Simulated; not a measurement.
A trial form of Sn₅Ge₂Se

The calculation used DFT PBE, scalar-relativistic, plane waves, PAW. Cutoff 420 eV, Gaussian smearing, Γ-centred meshes. Cell and atoms relax first on a coarse mesh, the cell is then made exact in the group found at 0.06 to 0.08 Å, and last on a converged mesh; the steps can't lower the symmetry of their start. No spin polarisation.

A trial structure of Sn₅Ge₂Se was built thus: random cell by space group and Wyckoff sites (I4/mmm, No. 139). Its size is a rough estimate.

```
Sn Ge Se
1.0
    -3.46746    3.46746    5.22250
     3.46746   -3.46746    5.22250
     3.46746    3.46746   -5.22250
Sn Ge Se
5 2 1
Direct
  0.35064 0.85064 0.50000
  0.85064 0.35064 0.50000
  0.64936 0.14936 0.50000
  0.14936 0.64936 0.50000
  0.00000 0.00000 0.00000
  0.30838 0.30838 0.00000
  0.69162 0.69162 0.00000
  0.50000 0.50000 0.00000
```

Energies over the elements count from the elements' standard structures at the same level, with no fitted energy shifts. The references include grey tin.

**Question.** Where does the relaxation end?

**Answer.** The symmetry stays I4/mmm (No. 139). The volume per atom shrinks by 20.7 %, from 31.4 to 24.9 Å³. The shortest distance goes from 2.00 Å (Ge–Se) to 3.13 Å (Sn–Ge). The ratio c/a of the conventional cell changes by a factor of 1.59. Conventional cell: a = 5.502 Å, c = 13.156 Å. Sn on a site of symmetry 2mm has 4 Ge at 3.13–3.25 Å, 2 Se at 3.22 Å, 4 Sn at 3.22–3.35 Å and 4 Sn at 3.89 Å; Sn on a site of symmetry 4/mmm has 8 Sn at 3.22 Å, 2 Ge at 3.41 Å and 4 Se at 3.89 Å; Ge is surrounded by 9 Sn at 3.13–3.41 Å, 1 Se at 3.17 Å and 4 Ge at 3.90 Å; Se is surrounded by 2 Ge at 3.17 Å, 8 Sn at 3.22 Å and 4 Sn at 3.89 Å.

Space group I4/mmm (No. 139). a = 5.502 Å, b = 5.502 Å, c = 13.156 Å, α = 90.00°, β = 90.00°, γ = 90.00°
```json
{"atom": "Sn", "site": "8g", "symmetry": "2mm.", "x": "0.5000", "y": "0.0000", "z": "0.3726"}
{"atom": "Sn", "site": "2a", "symmetry": "4/mmm", "x": "0.0000", "y": "0.0000", "z": "0.0000"}
{"atom": "Ge", "site": "4e", "symmetry": "4mm", "x": "0.0000", "y": "0.0000", "z": "0.2591"}
{"atom": "Se", "site": "2b", "symmetry": "4/mmm", "x": "0.5000", "y": "0.5000", "z": "0.0000"}
```

**Question.** Give its energy and gap.

**Answer.** The energy over the elements is +0.13 eV/atom and the gap on the 8×8×8 mesh of the 8-atom cell is 0 eV (a metal).

A positive value: parting into the elements would lower its energy.

The last run used Gaussian smearing of 0.10 eV. The reference form of Se is held partly by dispersion forces, which this level lacks. Symmetry constrained the relaxation, so the result can be a saddle point. Another cell of the same search, in R-3m, lies 117 meV/atom lower, so this cell isn't the stable form at this level.

Cost: 3 of the runs behind this (PBE cell relaxation; inputs of 8 atoms) needed 56 s to 13 min of wall time each, on one thread of Intel Xeon 6975P-C (Granite Rapids). Launch command: `dft run input.yaml --threads 1 --pin off --max-ram 2560MiB --backend cpu --events-out ev --progress --plain --runs-dir out`. The hosts were shared with other jobs. The program was a development build.
